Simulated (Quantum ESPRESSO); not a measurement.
Crystal: NiO.

```xyz
2
Lattice="2.5046 0.0000 0.0000 0.0000 2.5046 0.0000 0.0000 0.0000 2.5046" Properties=species:S:1:pos:R:3 pbc="T T T"
Ni    0.0000    0.0000    0.0000
O     1.2523    1.2523    1.2523
```

Measurements of this composition are mostly on another form, of space group No. 225.

Base run:

```yaml
Program: Quantum ESPRESSO 7.5
Functional: LDA
Potentials_or_basis: PseudoDojo 0.4 SR PBEsol stringent
Cutoff: 1415 eV
Density_cutoff: 5660 eV
k_mesh: 7 × 7 × 7
Occupations: gaussian, width 0.05 eV
Spin: collinear spin, ferromagnetic start
Starting_moments: "[2.0, 0.0] μB"
Hubbard_terms: Ni d U = 6 eV
```

Its results: band gap on the k mesh none (metal or under the smearing width); pressure 15.9 GPa; net moment 2.00 μB per cell; site moments Ni +1.43; O +0.55 μB.

**Question.** The run is repeated on the same cell with these changes: functional from LDA to PW91. What comes out?

**Answer.** Band gap on the k mesh none (metal or under the smearing width); pressure 36.5 GPa; net moment 2.00 μB per cell; site moments Ni +1.46; O +0.53 μB.

PW91 binds less tightly than LDA, so the same cell stands under more pressure.

Caveats: the potentials were made for another functional, which shifts forces and pressure; a cell with one magnetic atom can't hold antiferromagnetic order, which such compounds often take; the pressure on the cell as given is tens of GPa (some runs).

Wall times with 2 atoms in the input: LDA+U single point, 16 s; PW91+U single point, 21 s. They ran on 2 MPI ranks of Intel Xeon Platinum 8175M (Skylake/Cascade Lake). Launch command: `OMP_NUM_THREADS=1 mpirun -n 2 pw.x -nk 2 -in pw.in > pw.out`. This isn't a like-for-like benchmark. The hosts were shared with other jobs, which can slow a run.
